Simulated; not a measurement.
## Phonon dispersion of SnGeO$_{2}$

Theory: DFT PBE, scalar-relativistic, plane waves, PAW. Settings: 420 eV plane-wave cutoff, Γ-centred 8×4×6 mesh, fixed occupations. No spin polarisation. Phonons by linear response, acoustic sum rule imposed.

Equilibrium structure at this level:
```yaml
crystal:
  lattice:
    - [3.35975, 0.00000, 0.00000]
    - [0.00000, 9.87034, 0.00000]
    - [0.00000, 0.00000, 4.33244]
  atoms:
    - { symbol: Sn, position: [0.00000, 0.88324, 0.25032] }
    - { symbol: Sn, position: [0.50000, 0.11676, 0.75032] }
    - { symbol: Ge, position: [0.50000, 0.60407, 0.68513] }
    - { symbol: Ge, position: [0.00000, 0.39593, 0.18513] }
    - { symbol: O, position: [0.50000, 0.02363, 0.24878] }
    - { symbol: O, position: [0.00000, 0.50111, 0.81577] }
    - { symbol: O, position: [0.50000, 0.49889, 0.31577] }
    - { symbol: O, position: [0.00000, 0.97637, 0.74878] }
```

The structure comes from a generated guess, relaxed at this level; another structure or a mixture of phases may lie lower. Spin–orbit coupling is left out, which matters for heavy elements. The q mesh is coarse, so values between its points are rough. Modes under 40 cm⁻¹ are poorly fixed. No dispersion correction is applied, so modes and constants that involve weak contacts between layers, chains or molecules come out too soft.

Force constants from linear response on a 2×1×2 q mesh.

Question: Is the structure dynamically stable on this mesh?

Answer: Yes, on this mesh: no mode is imaginary. Between the mesh points the interpolation dips to 43i cm⁻¹.

Question: Give the frequencies (cm⁻¹; i marks imaginary ones) at the irreducible q points, in fractions of the reciprocal vectors, the Γ row without the LO field.

Answer:
```json
{"q": "0.000 0.000 0.000", "star": "1", "frequencies": "0 0 0 30 36 39 85 90 107 110 110 182 194 259 283 314 350 352 371 401 416 433 459 607"}
{"q": "0.000 0.000 -0.500", "star": "1", "frequencies": "50 50 69 69 88 88 92 92 141 141 170 170 318 318 323 323 359 359 368 368 414 414 560 560"}
{"q": "-0.500 0.000 0.000", "star": "1", "frequencies": "53 53 85 85 91 91 134 134 175 175 222 222 247 247 333 333 360 360 387 387 420 420 478 478"}
{"q": "-0.500 0.000 -0.500", "star": "1", "frequencies": "71 71 83 83 110 110 133 133 155 155 195 195 249 249 253 253 298 298 311 311 472 472 526 526"}
```

Time and hardware: the PBE phonon run behind this took 17 min (wall time) on 4 threads of Arm Neoverse V2, with a peak memory of 3.5 GiB. The command was `dft run input.yaml --threads 4 --pin off --max-ram 8192MiB --backend cpu --events-out ev --progress --plain --runs-dir out`. The host was shared, and the program was a development build.
